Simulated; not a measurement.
**Two states of EuZnSi**

```
CELL_PARAMETERS angstrom
2.25723 3.76582 -0.02076
-2.12014 3.68667 0.05612
-0.15397 0.04088 8.53300
ATOMIC_POSITIONS crystal
Zn 0.30709 0.44646 0.21183
Zn 0.62538 0.77197 0.76707
Si 0.30804 0.33159 0.75190
Si 0.65124 0.69815 0.29764
Eu 0.00684 0.01160 0.99791
Eu 0.92524 0.08571 0.49550
```

Level: r2SCAN; 500 eV; 5×5×2 (shifted by 0.5, 0, 0 steps) mesh; fermi-dirac occupations (width 0.0381 eV); the program, fixed geometry.

State A: Eu5 up, Eu6 up (collinear spin). State B: Eu5 up, Eu6 down (collinear spin).

Problem. Which state is lower, and how do they differ?

Solution. State A is lower by 11.3 meV an atom at zero smearing.

| state | free energy (meV/atom) | largest moment in a small sphere (μB) | net moment (μB/cell) | gap on mesh (eV) | pressure (GPa) | largest force (eV/Å) |
| --- | --- | --- | --- | --- | --- | --- |
| A | 0.0 | 6.71 | 14.12 | metal | 0.6 | 3.88 |
| B | 11.3 | 6.71 | 0.21 | metal | 0.9 | 3.88 |

Origin: a strained cell with displaced atoms, so it need not be a known compound. Caveats: the k mesh is coarse if the cell is a metal; atoms or cell far from equilibrium; f shells without a U or exact exchange are poorly placed.

Of two timed runs behind this (inputs of 6 atoms), the shorter took 3 min of wall time and the longer 3.1 min, on one thread (processor not recorded). The program was a development build.
